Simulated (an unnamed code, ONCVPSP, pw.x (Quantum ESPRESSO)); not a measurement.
## Equation-of-state test of one ONCV potential (germanium (Ge))

- Element: Ge (Z = 32)
- Generator: ONCVPSP 4.0.1.1 (patched build)
- Type: optimised norm-conserving Vanderbilt (ONCV)
- Functional: LDA (Perdew-Wang 92)
- Relativity: scalar-relativistic
- Frozen core: [Ar] 3d10
- Valence charge: 4
- Reference configuration: 4s2 4p2
- Partial waves: 4s: rc 1.65 bohr, ncon 4, nbas 7, qcut 4.4 1/bohr, 1 projector; 4p: rc 2.20 bohr, ncon 4, nbas 7, qcut 3.5 1/bohr, 2 projectors, debl 1.4 Ha
- Local potential: polynomial inside 1.50 bohr (lpopt 5, dvloc0 6 Ha)
- Core correction: Teter function, fcfact 5, rcfact 1.25

Atomic tests: cutoffs needed: 8.9 Ha and 20 Ha (the cutoffs (Ha) at which the residual kinetic energy of the hardest occupied pseudo-wave falls to 1 and 0.1 mHa per electron); ghost test: no bound ghost flagged; no localised positive-energy state flagged; largest excitation error: -101 meV (all-electron minus pseudo) for 4s1 4p0, out of 4 test configurations.

Crystal test: bcc Ge in pw.x 7.5, no spin, 14³ k-points, Fermi–Dirac smearing 0.01 Ry, cutoffs 50/200 Ry. The reference is all-electron LAPW (unnamed code) with the same functional, mesh and smearing; V0 and B0 come from Birch–Murnaghan fits to the pressures at five volumes. Errors are pseudo minus all-electron; Δ is the rms difference of the E(V) curves that follow from these fits, minima aligned, over ±6 % about the mean V0. Mesh and smearing are coarse, so the numbers serve the comparison and aren't converged zero-temperature values; the lattice is a test structure that the element need not adopt.

```csv
V (Å³/atom),P all-electron (GPa),P pseudo (GPa)
16.998,4.39,-10.39
17.446,1.99,-11.45
17.893,-0.10,-12.35
18.340,-1.93,-13.12
18.788,-3.53,-13.77
```

All-electron: a0 = 3.294 Å (V0 = 17.87 Å³/atom), B0 = 78.6 GPa.

Pseudopotential: mean pressure error (GPa): -12.38. The pressure does not cross zero within the volumes sampled, so no fit is given. This is a poor potential for the solid.

At the middle volume, how do free energy and pressure move when the wave cutoff is lowered (ecutrho kept at four times it)?

```tsv
cutoff (Ry)	shift of F (meV/atom)	shift of P (GPa)
22	+20.9	-0.09
30	+10.6	-0.04
40	+4.2	+0.07
```

The run at the middle volume (104 k-points, 6 iterations) took about 9.5 s on one core of a shared host (Neoverse-N1, 64 threads, 124 GiB, load 47).
